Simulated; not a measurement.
**Rb2SnBr6 (element-swapped structure): how the settings move a single-point run**

How sensitive is a single-point run of Rb2SnBr6 (element-swapped structure) to its settings? A reference run comes first, then four runs with altered input.

Computed with an electronic-structure code (reference: DFT r2SCAN, plane waves, PAW, scalar-relativistic, no spin polarisation, unless a step's input says otherwise).

## 1. The structure to begin with

The structure is cubic, space group Fm-3m (No. 225). The conventional cell has a = 10.760 Å, b = 10.760 Å, c = 10.760 Å, α = 90.00°, β = 90.00°, γ = 90.00°. Sn (site symmetry m-3m) is surrounded by 6 Br at 2.64 Å. Around Rb (site symmetry -43m) lie 12 Br at 3.80 Å. Br (site symmetry 4mm) is surrounded by 1 Sn at 2.64 Å and 4 Rb at 3.80 Å.

As a file:

```
CELL_PARAMETERS angstrom
0.00000 5.38024 5.38024
5.38024 0.00000 5.38024
5.38024 5.38024 0.00000
ATOMIC_POSITIONS crystal
Sn 0.00000 0.00000 0.00000
Rb 0.25000 0.25000 0.25000
Rb 0.75000 0.75000 0.75000
Br 0.75500 0.24500 0.24500
Br 0.24500 0.75500 0.24500
Br 0.24500 0.75500 0.75500
Br 0.75500 0.24500 0.75500
Br 0.24500 0.24500 0.75500
Br 0.75500 0.75500 0.24500
```

## 2. Reference

The input, input.yaml:

```yaml
crystal:
  lattice:
    - [0.0, 5.380237, 5.380237]
    - [5.380237, 0.0, 5.380237]
    - [5.380237, 5.380237, 0.0]
  atoms:
    - { symbol: Sn, position: [0.0, 0.0, 0.0] }
    - { symbol: Rb, position: [0.25, 0.25, 0.25] }
    - { symbol: Rb, position: [0.75, 0.75, 0.75] }
    - { symbol: Br, position: [0.755, 0.245, 0.245] }
    - { symbol: Br, position: [0.245, 0.755, 0.245] }
    - { symbol: Br, position: [0.245, 0.755, 0.755] }
    - { symbol: Br, position: [0.755, 0.245, 0.755] }
    - { symbol: Br, position: [0.245, 0.245, 0.755] }
    - { symbol: Br, position: [0.755, 0.755, 0.245] }
  symmetry: { tolerance: 0.0003 }
kpoints:
  mp_grid: { grid: [3, 3, 3], shift: [0, 0, 0] }
magnetization:
  spin_polarized: false
scf:
  occupations: { method: gaussian, width: 0.0234 }
hamiltonian:
  pseudopotentials: { kind: paw }
  xc: r2scan
basis:
  ecutwfc: 500
output:
  forces: true
  stress: true
  eigenvalues: true
```

Command:

```console
$ dft run input.yaml --threads 1 --pin off --max-ram 2560MiB --backend cpu --events-out ev --progress --plain --runs-dir out
```

## 3. Changed: mp_grid.grid [2, 2, 2]

input.yaml, as its differences from that of step 2:

```diff
@@ -17,3 +17,3 @@
 kpoints:
-  mp_grid: { grid: [3, 3, 3], shift: [0, 0, 0] }
+  mp_grid: { grid: [2, 2, 2], shift: [0, 0, 0] }
 magnetization:
@@ -31 +31,5 @@
   eigenvalues: true
+  write_density: true
+  write_potential: true
+  elf: true
+  volumetric_format: npy
```

## 4. Changed: scf.algorithm direct_min

input.yaml, as its differences from that of step 2:

```diff
@@ -22,2 +22,3 @@
   occupations: { method: gaussian, width: 0.0234 }
+  algorithm: direct_min
 hamiltonian:
```

## 5. Changed: eigensolver.kind davidson, ecutrho_ratio 6

input.yaml, as its differences from that of step 2:

```diff
@@ -22,2 +22,3 @@
   occupations: { method: gaussian, width: 0.0234 }
+  eigensolver: { kind: davidson }
 hamiltonian:
@@ -27,2 +28,3 @@
   ecutwfc: 500
+  ecutrho_ratio: 6
 output:
@@ -31 +33,5 @@
   eigenvalues: true
+  write_density: true
+  write_potential: true
+  elf: true
+  volumetric_format: npy
```

## 6. The same system, input altered

input.yaml, as its differences from that of step 2:

```diff
@@ -22,2 +22,3 @@
   occupations: { method: gaussian, width: 0.0234 }
+  max_iter: 2
 hamiltonian:
```

(Steps that only read results are left out.)

Q: Predict the outcome of this session. Wanted: for each run, ending; energy change; pressure; gap; force.

As calculated:

| run | ending | energy change | pressure (GPa) | gap (eV) | force (eV/Å) | cycles | time |
| --- | --- | --- | --- | --- | --- | --- | --- |
| reference | converged | 0 | -0.3 | 1.57 | 0.14 | 6 | 12 s |
| 1: mp_grid.grid [2, 2, 2] | converged | +8.8 meV/atom | -0.2 | 1.56 | 0.18 | 6 | 12 s |
| 2: scf.algorithm direct_min | converged | 0.0 meV/atom | -0.3 | 1.57 | 0.14 | 6 | 37 s |
| 3: eigensolver.kind davidson, ecutrho_ratio 6 | converged | 0.0 meV/atom | -0.3 | 1.57 | 0.14 | 6 | 20 s |
| 4: max_iter 2 | not converged | - | - | - | - | - | 7.7 s |

Times don't compare one to one where runs were asked for different outputs or read a saved state (see the inputs); cycles may leave out searches for a lower state.

Residual by cycle in the longest SCF loop of each run; runs are numbered as in the table. The quantity is the density residual dr2, in eV.

| cycle | reference | run 1 | run 2 | run 3 | run 4 |
| --- | --- | --- | --- | --- | --- |
| 1 | 0.0548 | 0.0601 | 0.0486 | 0.0487 | 0.0495 |
| 2 | 0.00611 | 0.00706 | 0.00847 | 0.0071 | 0.00692 |
| 3 | 6.2e-4 | 6.7e-4 | 5.4e-4 | 3.9e-4 | - |
| 4 | 1.2e-5 | 1.5e-5 | 3.1e-5 | 1.4e-5 | - |
| 5 | 5.6e-7 | 8.4e-7 | 3.4e-7 | 1.2e-6 | - |
| 6 | 3.9e-8 | 3.1e-8 | 3.2e-8 | 6.8e-8 | - |

What this shows: Of the converged runs whose energies compare with the reference's, «mp_grid.grid [2, 2, 2]» moves the energy most (+8.8 meV/atom). 1 of the 4 altered inputs did not end normally.

The reference has limits of its own: the structure is made up and not relaxed.

These are semilocal Kohn-Sham gaps, which aren't the measured quantity. Such gaps usually fall short of the measured ones.

Timing: 5 timed runs behind this (inputs of 9 atoms; 1 unconverged or failed) lasted 7.7 to 37 s of wall time each (median 12 s), on one thread of Arm Neoverse V1. The hosts were shared with other jobs. The program was a development build.
